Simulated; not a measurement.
Theory: DFT PBE, scalar-relativistic, plane waves, PAW. Settings: cutoff 420 eV, Γ-centred meshes spaced at most about 0.3 Å⁻¹, and about 0.25 Å⁻¹ or finer for metals (2π included), Gaussian smearing. No spin polarisation.

These are static total energies at zero pressure.

Problem. Which of these relaxed structures of ZrInSe3 is the lowest in energy?
A.

Space group R-3:H (No. 148). a = 6.909 Å, b = 6.909 Å, c = 19.543 Å, α = 90.00°, β = 90.00°, γ = 120.00°
```csv
atom,site,symmetry,x,y,z
Zr,6c,3.,0.6667,0.3333,0.1744
In,6c,3.,0.3333,0.6667,0.3041
Se,18f,1,0.7144,0.0340,0.2489
```

B.

Space group Cmcm (No. 63). a = 3.804 Å, b = 13.065 Å, c = 10.171 Å, α = 90.00°, β = 90.00°, γ = 90.00°
| atom | site | symmetry | x | y | z |
| --- | --- | --- | --- | --- | --- |
| Zr | 4a | 2/m.. | 0.0000 | 0.0000 | 0.5000 |
| In | 4c | m2m | 0.5000 | 0.2384 | 0.2500 |
| Se | 4c | m2m | 0.0000 | 0.0765 | 0.2500 |
| Se | 8f | m.. | 0.0000 | 0.3629 | 0.4403 |

C.

Space group R3m:H (No. 160). a = 3.936 Å, b = 3.936 Å, c = 31.472 Å, α = 90.00°, β = 90.00°, γ = 120.00°
```
atom  site  symmetry       x       y       z
  Zr    3a        3m  0.0000  0.0000  0.2818
  In    3a        3m  0.3333  0.6667  0.1449
  Se    3a        3m  0.3333  0.6667  0.2311
  Se    3a        3m  0.6667  0.3333  0.1024
  Se    3a        3m  0.6667  0.3333  0.3292
```

Solution. A. The next of these, C, lies 14 meV/atom higher. Forms: A ilmenite type, R-3; C R3m; B Cmcm. Counting Se atoms around In and Zr (those within 1.25 times the shortest such distance or 1.15 times the sum of covalent radii, 1.27 where that leaves under three; a plus sign parts nearer from farther groups): A has Zr 6, In 3+3; C has Zr 6, In 4; B has Zr 6, In 2+6. All come from invented guesses.

The k mesh leaves some 4 meV/atom of noise in the energy of each metallic cell. No dispersion correction is applied, so the spacing and binding between layers, chains or molecules are poorly described (R3m), and this can change margins and order among such cells. In R3m an odd number of electrons in the primitive cell allows no gap without spin; a larger cell or a magnetic state could open one. A magnetic state wasn't ruled out in cells without spin, among them R3m. Cells relaxed within their symmetry can be saddle points. Some structure types and database cells were kept out of the candidates from the start, so a known form may be missing.
